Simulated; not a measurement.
Method: DFT PBE, scalar-relativistic, plane waves, PAW. Settings: cutoff 420 eV, Γ-centred meshes spaced at most about 0.3 Å⁻¹, and about 0.25 Å⁻¹ or finer for metals (2π included), Gaussian smearing. No spin polarisation in the final relaxations.

Each of these unrelaxed guesses is relaxed in cell and atoms within its symmetry. A guess keeps its type if space group and coordination stay and the shape of the cell changes little (axis ratios within about 15 %, angles within 6°); the volume may change.

1. Ga5As3P2

```
CELL_PARAMETERS angstrom
-1.93343 1.93343 13.67142
1.93343 -1.93343 13.67142
1.93343 1.93343 -13.67142
ATOMIC_POSITIONS crystal
Ga 0.90000 0.90000 0.00000
Ga 0.50000 0.50000 0.00000
Ga 0.10000 0.10000 0.00000
Ga 0.70000 0.70000 0.00000
Ga 0.30000 0.30000 0.00000
P 0.65000 0.15000 0.50000
P 0.85000 0.35000 0.50000
As 0.45000 0.95000 0.50000
As 0.05000 0.55000 0.50000
As 0.25000 0.75000 0.50000
```

2. GeW2

```
CELL_PARAMETERS angstrom
3.75544 0.00000 0.00000
0.00000 3.75544 0.00000
0.00000 0.00000 6.63179
ATOMIC_POSITIONS crystal
Ge 0.50000 0.00000 0.27500
Ge 0.00000 0.50000 0.72500
W 0.00000 0.00000 0.00000
W 0.50000 0.50000 0.00000
W 0.50000 0.00000 0.67500
W 0.00000 0.50000 0.32500
```

3. Ga4O

```
CELL_PARAMETERS angstrom
4.84239 0.00000 0.00000
-2.42119 4.19363 0.00000
0.00000 0.00000 4.68442
ATOMIC_POSITIONS crystal
Ga 0.19622 0.80378 0.50000
Ga 0.19622 0.39244 0.50000
Ga 0.60756 0.80378 0.50000
Ga 0.66667 0.33333 0.50000
O 0.33333 0.66667 0.00000
```

4. Zr2Cl

```
CELL_PARAMETERS angstrom
4.22721 0.00000 0.00000
-2.11360 3.66087 0.00000
0.00000 0.00000 4.83107
ATOMIC_POSITIONS crystal
Zr 0.66667 0.33333 0.48761
Zr 0.33333 0.66667 0.48761
Cl 0.00000 0.00000 0.99679
```

5. BeCdTe4

```
CELL_PARAMETERS angstrom
6.25023 0.00000 0.00000
-3.12512 5.41286 0.00000
0.00000 0.00000 4.92367
ATOMIC_POSITIONS crystal
Be 0.33333 0.66667 0.00000
Cd 0.00000 0.00000 0.00000
Te 0.66667 0.33333 0.00000
Te 0.00453 0.50227 0.50000
Te 0.49773 0.50227 0.50000
Te 0.49773 0.99547 0.50000
```

**Question.** Which guesses survive the relaxation?

**Answer.** Guesses 1 and 2 keep their type.

| guess | kept | start group | end group | V start (Å³/atom) | V end | b/a and c/a, end over start | nearest neighbours start | nearest neighbours end |
| --- | --- | --- | --- | --- | --- | --- | --- | --- |
| 1 | yes | I-4m2 | I-4m2 | 20.4 | 22.5 | 1.00, 1.00 | As 4, Ga 4, P 4 | As 4, Ga 4, P 4 |
| 2 | yes | P4/nmm | P4/nmm | 15.6 | 16.1 | 1.00, 1.03 | Ge 9, W 9/12 | Ge 9, W 9/12 |
| 3 | no | P-6m2 | P-6m2 | 19.0 | 18.1 | 1.00, 0.47 | Ga 2/6, O 6 | Ga 2/8, O 6 |
| 4 | no | P6mm | P6/mmm | 24.9 | 22.6 | - | Cl 12, Zr 3 | Cl 8, Zr 8 |
| 5 | no | P-6m2 | P-6m2 | 27.8 | 31.8 | 1.00, 0.60 | Be 6, Cd 18, Te 6/8 | Be 6, Cd 2, Te 2/8 |

Neighbours count within 15 % of an atom's shortest distance; end groups are read at 0.02 Å (0.05 Å in metals).

These runs have no spin–orbit coupling, which can matter for Te and W. In Zr2Cl P6/mmm an odd number of electrons in the primitive cell allows no gap without spin; a larger cell or a magnetic state could open one. Cells relaxed within their symmetry can be saddle points.

In counts of neighbours, a slash parts the counts of unlike sites.

Time and hardware: 5 of the runs behind this (PBE cell relaxation; inputs of 3 to 10 atoms) needed 74 s to 7.1 min of wall time each (median 4.1 min), on 1 to 4 threads of Intel Xeon at 2.5 GHz (Skylake/Cascade Lake). Launch command of the longest: `dft run input.yaml --threads 1 --pin off --max-ram 2560MiB --backend cpu --events-out ev --progress --plain --runs-dir out`. The hosts were shared, so the times are rough. The program was a development build.
